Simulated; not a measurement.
A failed SCF run of CaZr4Al2Si2S4

System: CaZr4Al2Si2S4, an unrelaxed stack of two materials; the cell holds 13 atoms.

These are results of an electronic-structure code, DFT, r2SCAN, PAW, plane waves, scalar-relativistic, not measurements.

```yaml
crystal:
  lattice:
    - [3.848075, 0.017802, -0.076189]
    - [0.033345, 7.300857, 0.130674]
    - [-0.210895, 0.193114, 10.856728]
  atoms:
    - { symbol: Zr, position: [0.245199, 0.345723, 0.190259] }
    - { symbol: Zr, position: [0.248447, 0.096083, 0.455434] }
    - { symbol: Zr, position: [0.72693, 0.926629, 0.223283] }
    - { symbol: Zr, position: [0.751737, 0.685129, 0.498414] }
    - { symbol: S, position: [0.235637, 0.958344, 0.050824] }
    - { symbol: S, position: [0.238958, 0.714612, 0.321001] }
    - { symbol: S, position: [0.728712, 0.55531, 0.086449] }
    - { symbol: S, position: [0.734365, 0.310565, 0.35495] }
    - { symbol: Ca, position: [0.743527, 0.256024, 0.767125] }
    - { symbol: Al, position: [0.258676, 0.873606, 0.642501] }
    - { symbol: Al, position: [0.268026, 0.627976, 0.885082] }
    - { symbol: Si, position: [0.229818, 0.519112, 0.652001] }
    - { symbol: Si, position: [0.239495, 0.977211, 0.887153] }
hamiltonian:
  xc: r2scan
  pseudopotentials: { kind: paw }
basis:
  ecutwfc: 500
kpoints:
  mp_grid: { grid: [4, 2, 2] }
scf:
  occupations: { method: fermi_dirac, width: 0.03 }
  lower_state_search: "off"
  max_iter: 5
output:
  forces: true
  stress: true
```

The starting density is a sum of atomic densities corrected by a trained network, so it is already close to self-consistency.

The run was started with:
```sh
dft run input.yaml --threads 2 --pin off --max-ram 5120MiB --backend cpu --events-out ev --progress --plain --runs-dir out
```

It took 11 s on 2 threads of Intel(R) Xeon(R) 6975P-C (Granite Rapids) (shared host), peak memory 1.1 GiB.

```
SCF iter   1: F=-24589.356712 eV  HF=-24589.399052 eV  |F-HF|=4.23e-2  |Δ(HF+E_count)|=         —  Δρ=7.46e-3  dr2=3.44e-1  dr2_τ=1.02e-1  ethr=1.77e-3  ⟨swp⟩=8.2  Hψ=3325  notcnv=0  defer=5
preconditioner: auto → Kerker (q_TF=auto, 2.250 Å⁻¹)  [metal: Δε(μ)=0.019 eV  Ē_g=6.443 eV  σ=0.030 eV  W_gap=0.16  n_scr=60 (ndim 8)  ℏωp=15.6 eV  f_vac=0.002  D(μ)=11.51/eV (n_scr^D=98)]
SCF iter   2: F=-24589.528087 eV  HF=-24589.574879 eV  |F-HF|=4.68e-2  |Δ(HF+E_count)|=   1.76e-1  Δρ=4.42e-3  dr2=9.79e-2  dr2_τ=2.52e-3  ethr=3.58e-4  ⟨swp⟩=3.2  Hψ=1598  notcnv=0  defer=30
SCF iter   3: F=-24589.568091 eV  HF=-24589.577068 eV  |F-HF|=8.98e-3  |Δ(HF+E_count)|=   2.19e-3  Δρ=1.36e-3  dr2=1.53e-2  dr2_τ=1.28e-3  ethr=1.02e-4  ⟨swp⟩=1.1  Hψ=2082  notcnv=0
SCF iter   4: F=-24589.576136 eV  HF=-24589.577285 eV  |F-HF|=1.15e-3  |Δ(HF+E_count)|=   2.17e-4  Δρ=6.20e-4  dr2=3.20e-3  dr2_τ=2.31e-4  ethr=1.59e-5  ⟨swp⟩=1.0  Hψ=1711  notcnv=0
SCF iter   5: F=-24589.577200 eV  HF=-24589.577659 eV  |F-HF|=4.59e-4  |Δ(HF+E_count)|=   3.74e-4  Δρ=3.01e-4  dr2=1.01e-3  dr2_τ=1.68e-5  ethr=3.34e-6  ⟨swp⟩=1.0  Hψ=1635  notcnv=0
did not converge after 5 iterations: dr2 = 1.01e-3 (threshold 1.00e-7), under the density mixer `msr1`, which `scf.mixing.algorithm: auto` chose by the deck's other keys (type `scf.mixing.algorithm: msr1` to keep it) [...]
```

Problem. Diagnose the failure and say what to change.

Solution. The run is cut off after 5 iterations, too early to settle (residual 3.4e-01 eV at the start, 1.0e-03 eV at the end). The setting at fault is “iteration limit 5”: with the default settings (MSR1 mixing, preconditioner Kerker) the same cell converges in 11 iterations, with no gap on the k-mesh. The iteration limit is simply too low. Changes that cure it: iteration limit raised to 200 (11 iterations).
